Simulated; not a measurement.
All numbers below come from an electronic-structure code, DFT PBE, scalar-relativistic, plane waves, PAW. All cells share a 420 eV cutoff and Γ-centred k meshes spaced at most about 0.3 Å⁻¹ (about 0.25 or finer for metals, 2π included). No spin polarisation.

Each guess is relaxed in cell and atoms at zero pressure, on a coarse mesh first where it starts far from rest and then on a converged one. The steps can't lower the symmetry of the start, but it can rise. Energies are static (0 K, no zero-point motion).

Two unrelaxed guesses for ScAl2Sb2As:

A.

```xyz
6
Lattice="3.2511 -5.4888 0.0000 3.2511 5.4888 0.0000 0.0000 0.0000 3.4757" Properties=species:S:1:pos:R:3 pbc="T T T"
Sc    0.0000    0.0000    0.0000
Al    1.6255   -2.7444    1.7378
Al    1.6255    2.7444    1.7378
Sb    3.2511   -1.8850    0.0000
Sb    3.2511    1.8850    0.0000
As    3.2511    0.0000    1.7378
```

B.

```xyz
6
Lattice="4.0580 0.0000 0.0000 0.0000 4.0580 0.0000 0.0000 0.0000 7.5715" Properties=species:S:1:pos:R:3 pbc="T T T"
Sc    0.0000    0.0000    3.7858
Al    0.0000    2.0290    3.7858
Al    2.0290    0.0000    3.7858
Sb    2.0290    2.0290    5.6692
Sb    2.0290    2.0290    1.9023
As    0.0000    0.0000    0.0000
```

Problem. Do they relax into the same structure? If not, which is lower?

Solution. No. A ends lower, by 201 meV/atom. A: Cmmm at 20.7 Å³/atom → Cmmm at 26.0 Å³/atom; B: P4/mmm at 20.8 Å³/atom → P4/mmm at 28.0 Å³/atom. Counting As or Sb atoms around Al and Sc (for each partner element, those within 1.25 times its shortest distance or 1.15 times the sum of covalent radii, where it is the nearest in units of that sum or under 1.3; a plus sign parts groups by distance over the sum of covalent radii; the shortest distance is added where it exceeds 1.18 times the sum of covalent radii), the end of A has Sc 2, Al 4+2 and the end of B has Sc 2, Al 4 from 3.1 Å. The end of B holds Sb–Sb chains (shortest 2.79 Å); in the end of A the shortest Sb–Sb distance is 3.99 Å. End of A. Conventional cell: a = 7.840 Å, b = 9.692 Å, c = 4.107 Å. Sc is surrounded by 2 Sb at 2.81 Å; around Al lie 4 Sb at 2.86 Å and 2 As at 3.12 Å; Sb is surrounded by 1 Sc at 2.81 Å, 4 Al at 2.86 Å and 2 As at 2.89 Å; As is surrounded by 4 Sb at 2.89 Å and 4 Al at 3.12 Å. End of B. Conventional cell: a = 5.452 Å, c = 5.642 Å. Sc has 4 Al at 2.73 Å and 2 As at 2.82 Å; Al is surrounded by 2 Sc at 2.73 Å and 4 Sb at 3.08 Å; Sb is surrounded by 2 Sb at 2.79–2.86 Å and 4 Al at 3.08 Å; As is surrounded by 2 Sc at 2.82 Å.

Ends held by symmetry can be saddle points. Neither end is the lowest form computed: that has space group P-3m1 (No. 164) and lies 0.38 eV/atom below the better end. Even the lowest of the cells shown lies +0.28 eV/atom against the elements. These runs have no spin–orbit coupling, which can matter for Sb. Some types were kept out of the candidates beforehand, so the set may lack a known form.
